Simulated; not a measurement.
input.yaml

```yaml
crystal:
  lattice:
    - [0.0, 3.1544689498, 3.1544689498]
    - [3.1544689498, 0.0, 3.1544689498]
    - [3.1544689498, 3.1544689498, 0.0]
  atoms:
    - { symbol: Cd, position: [0.125, 0.125, 0.125] }
    - { symbol: Cd, position: [0.875, 0.875, 0.875] }
hamiltonian:
  xc: lda
  pseudopotentials:
    kind: paw_fr
    paw:
      Cd: "pseudopotentials/Cd.paw"
basis:
  ecutwfc: 420
  fft_grid_basis: typed
kpoints:
  mp_grid: { grid: [9, 9, 9], shift: [0, 0, 0] }
magnetization:
  noncollinear: true
  spin_orbit: true
scf:
  occupations: { method: fermi_dirac, width: 0.1 }
```

Output

```
Warning: the record states the generating functional pbe (its physics header spells it `PBE`), which answers neither for hamiltonian.xc's functional nor for the lda family's — results may be inconsistent (PPs are generated against a specific XC)
Engine: dft, aarch64-unknown-linux-gnu
Pseudopotentials: kind: paw_fr
Pseudopotential: Cd, paw_fr, valence charge 20, recommended cutoff 420 eV (normal) 
Functional definition: SPW92
  exchange = slater_x
  correlation = pw_c
non-collinear run that drives no moment, with spin-orbit: no starting moment large enough to seed its density (crystal.atoms[].spin), no starting occupations that ask for one, no magnetisation constraint and no magnetic field, so the semilocal B_xc is pinned to zero
Crystal: 2 atoms, lattice volume = 62.778 Å³
Basis set: ecut = 420 eV, 1243 PW (Γ)
Bands: 48, of which v1, the nominal top of the filled ones, is band 40 counted from 1 (39 counted from 0)
Symmetry: 48 space group operations + 48 with time reversal
Magnetic group: BNS 227.129 (UNI 1631), of the structure as read, at distance tolerance 4.0e-5 Å
k-points: 35 of 729
Projection manifold: j_resolved (fully-relativistic pseudo-atomic orbitals)
Non-local potential: Cd, projectors of the file, l = 0: 3, l = 1: 4, l = 2: 4, l = 3: 2
PAW form: soft (Blöchl's): semilocal exchange-correlation on the pseudo side does not see the compensation charge
PAW frozen core: Cd, regenerated for the run's functional, and the local potential with it (the file was generated under x = pbe(κ = 0.804, μ = 0.2195149727645171), c = pbe(β = 0.06672455060314922))
PAW one-centre angular grid: Cd, 590 points (default); XC on 64 Gauss nodes
Initial density: superposition of atomic densities (chi_scale 0.1, normalization cell)
Initial wavefunctions: pseudopotential atomic-orbital guess
Functional: x = slater, c = lda
SCF iter   1: F=—  HF=-16240.165366 eV  |F-HF|=—  |Δ(HF+E_count)|=         —  Δρ=2.49e-2  dr2=4.52e-1  dr2_m=0.00e0 (ungated)  ethr=3.10e-3  |M|=0.00e0 ∫|m|=0.00e0 μB  |m|>n=0.0e0 m-floor=0.0e0 τ_xc=0.0e0  β_m=0.30  ⟨swp⟩=10.1  Hψ=4220  notcnv=0
SCF iter   2: F=—  HF=-16240.020814 eV  |F-HF|=—  |Δ(HF+E_count)|=   1.45e-1  Δρ=8.86e-3  dr2=5.67e-2  dr2_m=0.00e0 (ungated)  ethr=1.13e-3  |M|=0.00e0 ∫|m|=0.00e0 μB  |m|>n=0.0e0 m-floor=0.0e0 τ_xc=0.0e0  β_m=0.37  ⟨swp⟩=2.1  Hψ=1521  notcnv=0  defer=42
SCF iter   3: F=—  HF=-16240.001968 eV  |F-HF|=—  |Δ(HF+E_count)|=   1.88e-2  Δρ=3.94e-3  dr2=4.87e-3  dr2_m=0.00e0 (ungated)  ethr=1.42e-4  |M|=0.00e0 ∫|m|=0.00e0 μB  |m|>n=0.0e0 m-floor=0.0e0 τ_xc=0.0e0  β_m=0.56  ⟨swp⟩=2.0  Hψ=1347  notcnv=0  defer=42
SCF iter   4: F=—  HF=-16239.999919 eV  |F-HF|=—  |Δ(HF+E_count)|=   2.05e-3  Δρ=4.07e-4  dr2=8.54e-5  dr2_m=0.00e0 (ungated)  ethr=1.22e-5  |M|=0.00e0 ∫|m|=0.00e0 μB  |m|>n=0.0e0 m-floor=0.0e0 τ_xc=0.0e0  β_m=0.66  ⟨swp⟩=2.0  Hψ=1635  notcnv=0  defer=40
SCF iter   5: F=—  HF=-16239.999917 eV  |F-HF|=—  |Δ(HF+E_count)|=   1.66e-6  Δρ=8.48e-5  dr2=5.27e-6  dr2_m=0.00e0 (ungated)  ethr=2.14e-7  |M|=0.00e0 ∫|m|=0.00e0 μB  |m|>n=0.0e0 m-floor=0.0e0 τ_xc=0.0e0  β_m=0.77  ⟨swp⟩=2.1  Hψ=1229  notcnv=0  defer=40
SCF iter   6: F=-16239.999915 eV  HF=-16239.999915 eV  |F-HF|=2.40e-8  |Δ(HF+E_count)|=   1.95e-6  Δρ=9.26e-6  dr2=4.35e-8  dr2_m=0.00e0 (ungated)  ethr=2.50e-10  |M|=0.00e0 ∫|m|=0.00e0 μB  |m|>n=0.0e0 m-floor=0.0e0 τ_xc=0.0e0  ⟨swp⟩=2.0  Hψ=2481  notcnv=0
SCF 1 converged in 6 iterations: F = -16239.999915 eV  dr2 = 4.35e-8
SCF converged after 6 iterations
Magnetization: |M| = 0.0000 μB,  M = (+0.0000, +0.0000, +0.0000) μB
Absolute magnetization: 0.0000 μB (∫|m|)
  site 0: m = (+0.0000, +0.0000, +0.0000) μB, |m| = 0.0000 μB  (R = 1.13 Å)
  site 1: m = (+0.0000, +0.0000, +0.0000) μB, |m| = 0.0000 μB  (R = 1.13 Å)
Free energy (F): -16239.999915 eV
Harris-Foulkes:  -16239.999915 eV  (|F-HF|=2.40e-8)
Internal energy: -16239.972245 eV  (E = F + TS)
E sigma→0 (E₀):  -16239.986080 eV
Entropy (-TS):   -0.027670 eV (-13.835 meV/atom)
Fermi energy:    8.350530 eV
--- Per-component energies (eV) ---
  E_band       = -1030.292401
  E_kinetic    = 1011.417259
  E_local      = -7730.426602  (includes V_loc(G=0)·N_el)
  E_nonlocal   = 74.433291
  E_hartree    = 3567.395818
  E_xc         = -350.973819
  E_vxc        = -442.682144  (∫ρ·V_xc dr)
  E_paw        = -7895.386558  (= ΣΔE_a)
  E_vpaw       = -1077.804755  (= ΣTr[D̂ρ^β])
  E_aug_tail   = 0.000022  (compensation charges beyond the density's cutoff)
  E_ewald      = -4917.974045
  E_core_change = 1.542391  (= ΣΔE_core)
  E_smearing   = -0.027670  (= −TS)
  E_closure    = -0.000000  (closes the sum)
  Σ components = -16239.999915   (vs F -16239.999915, Δ=0.00e0)
```

The run behind this (2 atoms in its input) took 5.6 s of wall time on 2 threads (processor not recorded). The program was a development build.
